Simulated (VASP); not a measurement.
# GaSb (F-43m) in VASP: a series of runs, part 2 of 2

VASP 6.6.1.

### 5 Relaxation of cell and atoms, PBEsol, target pressure -2 GPa, at which the enthalpy is minimised

INCAR

```
SYSTEM = GaSb
ALGO = Normal
EDIFF = 1E-7
EDIFFG = -0.02
ENCUT = 500
GGA = PS
GGA_COMPAT = .False.
IBRION = 2
ISIF = 3
ISMEAR = 0
LASPH = .True.
LCHARG = .False.
LREAL = .False.
LWAVE = .False.
NELM = 120
NELMIN = 4
NSW = 80
PREC = Accurate
PSTRESS = -20.0
SIGMA = 0.02
```

KPOINTS

```
k-points
0
Gamma
  6 6 6
  0 0 0
```

POSCAR

```
GaSb
1.0
    0.0000000000      3.0590000000      3.0590000000
    3.0590000000      0.0000000000      3.0590000000
    3.0590000000      3.0590000000      0.0000000000
Ga Sb
1 1
Direct
    0.0000000000      0.0000000000      0.0000000000
    0.2500000000      0.2500000000      0.2500000000
```

Potentials or basis: VASP PAW PBE potentials, release 64 (Ga_d, Sb).

On the command line:

```console
> cat potpaw_PBE.64/Ga_d/POTCAR potpaw_PBE.64/Sb/POTCAR > POTCAR
> mpirun -np 1 vasp_std > vasp.out
```

OUTCAR:

```text
SYSTEM = GaSb
   EDIFF = 1E-7
   EDIFFG = -0.02
   ENCUT = 500
   GGA = PS
   IBRION = 2
   ISIF = 3
   ISMEAR = 0
   LASPH = .True.
   LREAL = .False.
   NELM = 120
   NELMIN = 4
   NSW = 80
   PREC = Accurate
   PSTRESS = -20.0

 ion  position               nearest neighbor table
   1  0.000  0.000  0.000-   2 2.65   2 2.65   2 2.65   2 2.65
   2  0.250  0.250  0.250-   1 2.65   1 2.65   1 2.65   1 2.65

  LATTYP: Found a face centered cubic cell.
 ALAT       =     6.1180000000

  Lattice vectors:

 A1 = (   0.0000000000,   3.0590000000,   3.0590000000)
 A2 = (   3.0590000000,   0.0000000000,   3.0590000000)
 A3 = (   3.0590000000,   3.0590000000,   0.0000000000)

Analysis of symmetry for initial positions (statically):
=====================================================================
 Subroutine PRICEL returns:
 Original cell was already a primitive cell.

 Routine SETGRP: Setting up the symmetry group for a
 face centered cubic supercell.

 Subroutine GETGRP returns: Found 24 space group operations
 (whereof 24 operations were pure point group operations)
 out of a pool of 48 trial point group operations.

The static configuration has the point symmetry T_d .

Analysis of symmetry for dynamics (positions and initial velocities):
=====================================================================
 Subroutine PRICEL returns:
 Original cell was already a primitive cell.

 Routine SETGRP: Setting up the symmetry group for a
 face centered cubic supercell.

 Subroutine GETGRP returns: Found 24 space group operations
 (whereof 24 operations were pure point group operations)
 out of a pool of 48 trial point group operations.

The dynamic configuration has the point symmetry T_d .

 Subroutine INISYM returns: Found 24 space group operations
 (whereof 24 operations are pure point group operations),
 and found     1 'primitive' translations

----------------------------------------------------------------------------------------

                                     Primitive cell

  volume of cell :      57.2491

  direct lattice vectors                    reciprocal lattice vectors
[... 88 lines left out ...]
   PSTRESS=  -20.0 pullay stress
   NELECT =      18.0000    total number of electrons
   NUPDOWN=      -1.0000    fix difference up-down
   EMIN   =  10.00;   EMAX   =-10.00  energy-range for DOS
   EFERMI =   0.00;   METHOD = LEGACY
   ISMEAR =     0;   SIGMA  =   0.02  broadening in eV -4-tet -1-fermi 0-gaus
   EFERMI_NEDOS =   21; number of points for ismear=-14 and -15
   IALGO  =     38    algorithm
   IMIX   =      4    mixing-type and parameters
     AMIX     =   0.40;   BMIX     =  1.00
     AMIX_MAG =   1.60;   BMIX_MAG =  1.00
  volume/ion in A,a.u.               =      28.62       193.17
  Fermi-wavevector in a.u.,A,eV,Ry     =   1.113208  2.103657 16.860766  1.239231
  Thomas-Fermi vector in A             =   2.249790
   LORBIT       =      0    0 simple, 1 ext, 2 COOP (PROOUT), +10 PAW based schemes
   GGA     = PS    functional components
   LHFCALC =     F    Hartree Fock is set to
   AEXX    =    0.0000 exact exchange contribution
   IVDW    =     0    specifies the selected vdW correction
   LEPSILON=     F    determine dielectric tensor
   LRPA    =     F    only Hartree local field effects (RPA)
 conjugate gradient relaxation of ions
 non-spin polarized calculation
 Gauss-broadening in eV      SIGMA  =   0.02
  energy-cutoff  :      500.00
  volume of cell :       57.25
 maximum number of plane-waves:      1464
   NGX = 15   NGY = 15   NGZ = 15

--------------------------------------- Ionic step        1  -------------------------------------------

 number of electron      17.9999986 magnetization

 Free energy of the ion-electron system (eV)
  ---------------------------------------------------
  ext. energy  EPLUGINS =         0.00000000
  ---------------------------------------------------
  free energy    TOTEN  =        -8.12177038 eV

  energy without entropy =       -8.12161069  energy(sigma->0) =       -8.12169053

 E-fermi :   4.7467     XC(G=0):  -9.2617

 val. band max:        4.7392728076   @ k =   0.0000   0.0000   0.0000
 cond. band min:       5.0834400624   @ k =   0.5000   0.0000   0.0000
 fundamental gap:      0.3441672548
 Fermi energy:         4.7467044072

 k-point     1 :       0.0000    0.0000    0.0000
  band No.  band energies     occupation
      1     -10.2639      2.00000
      2     -10.2639      2.00000
      3     -10.2639      2.00000
      4     -10.2138      2.00000
      5     -10.2138      2.00000
      6      -6.7649      2.00000
      7       4.7287      1.79770
      8       4.7393      1.40077
      9       4.7393      1.40077
     10       4.7393      1.40076
     11       7.4919      0.00000
     12       7.4919      0.00000
     13       7.4919      0.00000
[... 313 lines left out ...]
--------------------------------------- Ionic step        3  -------------------------------------------

 number of electron      18.0000013 magnetization

 Free energy of the ion-electron system (eV)
  ---------------------------------------------------
  ext. energy  EPLUGINS =         0.00000000
  ---------------------------------------------------
  free energy    TOTEN  =        -8.10534094 eV

  energy without entropy =       -8.10519811  energy(sigma->0) =       -8.10526952

 E-fermi :   4.3106     XC(G=0):  -9.0726

 val. band max:        4.3045209249   @ k =   0.0000   0.0000   0.0000
 cond. band min:       4.5612164845   @ k =   0.5000   0.0000   0.0000
 fundamental gap:      0.2566955596
 Fermi energy:         4.3106121602

 k-point     1 :       0.0000    0.0000    0.0000
  band No.  band energies     occupation
      1     -10.6193      2.00000
      2     -10.6193      2.00000
      3     -10.6193      2.00000
      4     -10.5755      2.00000
      5     -10.5755      2.00000
      6      -6.9036      2.00000
      7       3.9893      2.00000
      8       4.3045      1.33334
      9       4.3045      1.33334
     10       4.3045      1.33332
     11       7.0669      0.00000
     12       7.0669      0.00000
     13       7.0669      0.00000
[... 271 lines left out ...]
  energy  without entropy=       -8.1051981067  energy(sigma->0) =       -8.10526952

  enthalpy is  TOTEN    =        -8.8519302718 eV   P V=       -0.7465893297

 reached required accuracy - stopping structural energy minimisation
```

Run time: 28 s. Hardware: 1 thread of Intel Xeon 8481C, shared host; peak memory 0.19 GiB.

Results:

```
Free energy                                                : -8.1053 eV
Relaxed volume                                             : 29.90 Å³/atom
Relaxed cell                                               : a = 4.390 Å, b = 4.390 Å, c = 4.390 Å, α = 60.00°, β = 60.00°, γ = 60.00°
Space group after relaxing (to 0.1 Å)                      : F-43m (No. 216)
Energy change on relaxing (the run minimises the enthalpy) : +8.2 meV/atom
Ionic steps                                                : 3
Pressure after relaxing                                    : -2.0 GPa
Band gap on the k mesh                                     : zero (filled and empty bands touch)
```

The path:
```tsv
step	energy change (eV)	largest force (eV/Å)	pressure (GPa)	volume (Å³)
1	0.0000	0.0000	0.03	57.25
2	0.0231	0.0000	-2.32	60.30
3	0.0164	0.0000	-2.02	59.81
```

Final structure:
```
Ga Sb
1.0
     0.00000    3.10392    3.10392
     3.10392    0.00000    3.10392
     3.10392    3.10392    0.00000
Ga Sb
1 1
Cartesian
  0.0000 0.0000 0.0000
  1.5520 1.5520 1.5520
```

Levels at points of the mesh, in eV from the Fermi level:
```tsv
k point	band 5	band 6	band 7	band 8	band 9	band 10	band 11	band 12	band 13
(0.00, 0.00, 0.00)	-14.89	-11.21	-0.32	-0.01	-0.01	-0.01	2.76	2.76	2.76
(0.50, 0.00, 0.00)	-14.89	-9.69	-6.19	-1.10	-1.10	0.25	3.70	3.70	6.33
(0.50, 0.50, 0.00)	-14.88	-8.93	-6.65	-2.45	-2.45	0.87	1.23	8.37	8.37
```

Caveat: the cell is relaxed towards a set pressure, so the run minimises the enthalpy, not the energy; semilocal functionals underestimate gaps, and a narrow one can read as zero; the PAW data sets were made with another functional, which shifts forces and pressure a little; spin-orbit coupling is left out, which moves the levels of the heavy elements.

### 6 The runs side by side

```tsv
task	cell	gap on the mesh (eV)	pressure (GPa)
single point	a = 4.324 Å, angles 60.0°, 2 atoms	none	0.1
single point	a = 4.207 Å, angles 60.0°, 2 atoms	0.53	5.1
single point	a = 4.269 Å, angles 60.0°, 2 atoms	0.27	2.1
relaxation of cell and atoms	relaxed to -2 GPa from a = 4.326 Å, angles 60.0°, 2 atoms	none	-2.0
```

Alike in all rows: level PBEsol; potentials or basis VASP PAW PBE potentials, release 64 (Ga_d, Sb); no spin polarisation; k mesh 6 × 6 × 6; cutoff (eV) 500; smearing gaussian 0.02 eV.

Caveats: semilocal functionals underestimate gaps, and a narrow one can read as zero; the PAW data sets were made with another functional, which shifts forces and pressure a little; spin-orbit coupling is left out, which moves the levels of the heavy elements; the cell stands under pressure (at least some runs); the cell is relaxed towards a set pressure, so the run minimises the enthalpy, not the energy (at least some runs).

Absolute energies hang on the potentials; compare differences alone.

### 7 Against experiment

Step 2. Against the measured gap of GaSb, 0.811 eV (direct; 4.2 K; a printed reference work, data compilation), the calculated 0.00 eV is off by -0.81 eV. Spin-orbit coupling on Ga, Sb is left out. The value is that of PBEsol on a finite k mesh, which can miss the band edges, without temperature or zero-point motion. Semilocal functionals fall short of measured gaps as a rule.

The gap in the log of VASP goes by the Fermi energy; the results here count the filled bands.